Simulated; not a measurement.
The calculation used DFT PBE, scalar-relativistic, plane waves, PAW. All cells share a 420 eV cutoff and Γ-centred k meshes spaced about 0.3 Å⁻¹ or finer (0.25 for metals, 2π included). No spin polarisation.

Temperature and zero-point effects are left out.

Two relaxed structures of ZrH5:

1.

```
Zr H
1.0
     3.21341    0.00000    0.00000
    -1.60671    2.78290    0.00000
     0.00000    0.00000   17.47362
Zr H
2 10
Cartesian
  0.0000 1.8553 1.4828
  1.6067 0.9276 15.9908
  1.6067 0.9276 12.0196
  1.6067 0.9276 11.2698
  0.0000 0.0000 8.3620
  0.0000 0.0000 9.1116
  0.0000 1.8553 5.4540
  0.0000 1.8553 6.2038
  0.0000 1.8553 16.8682
  0.0000 0.0000 2.4704
  1.6067 0.9276 0.6055
  0.0000 0.0000 15.0032
```

2.

```
Zr H
1.0
     1.72945   -2.82749    0.00000
     1.72945    2.82749    0.00000
    -0.02220    0.00000    4.13178
Zr H
1 5
Direct
  0.66249 0.66249 0.43467
  0.31343 0.98917 0.25456
  0.98917 0.31343 0.25456
  0.65139 0.65139 0.94730
  0.06664 0.23597 0.71760
  0.23597 0.06664 0.71760
```

Problem. Which form is favoured at zero pressure, and by what margin per atom?

Solution. Cell 1 is lower, by 136 meV/atom. Cell 1 has space group P-3m1 (No. 164), 13.0 Å³/atom and no gap on its mesh; cell 2 has space group Cm (No. 8), 6.7 Å³/atom and no gap. Counting H atoms around Zr (those within 1.25 times the shortest such distance or 1.15 times the sum of covalent radii), cell 1 has Zr 7 and cell 2 has Zr 12. Cell 1 holds H–H pairs as short as in free H₂ molecules (shortest 0.75 Å); in cell 2 the shortest H–H distance is 0.96 Å, near bonding range too. Both come from trial cells of a structure search.

No dispersion correction is applied, so the spacing and binding between layers, chains or molecules are poorly described (P-3m1), and this can change margins and order among such cells. With hydrogen, zero-point motion can shift such differences by 10 meV/atom or more. Trial moments fell under 0.15 μB along the way in P-3m1 and Cm; another start might hold them. Cell 1 has imaginary phonons (to 193i cm⁻¹), so it is a saddle point at this level. A kick in its own cell came back all the same. Other cells relaxed within their symmetry can be saddle points.

Wall times, where recorded: PBE single point (2 runs, 6 to 12 atoms), 16 to 23 s each on one thread; PBE cell relaxation (2 runs, 6 to 12 atoms), 45 s to 4.6 min each on one thread; PBE phonon run, 19 min on 3 threads. They ran on Intel Xeon at 2.5 GHz (Skylake/Cascade Lake). Launch command of the longest: `dft run input.yaml --threads 3 --pin off --max-ram 7680MiB --backend cpu --events-out ev --progress --plain --runs-dir out`. Each time covers all that its run computed. The hosts were shared with other jobs. The program was a development build.
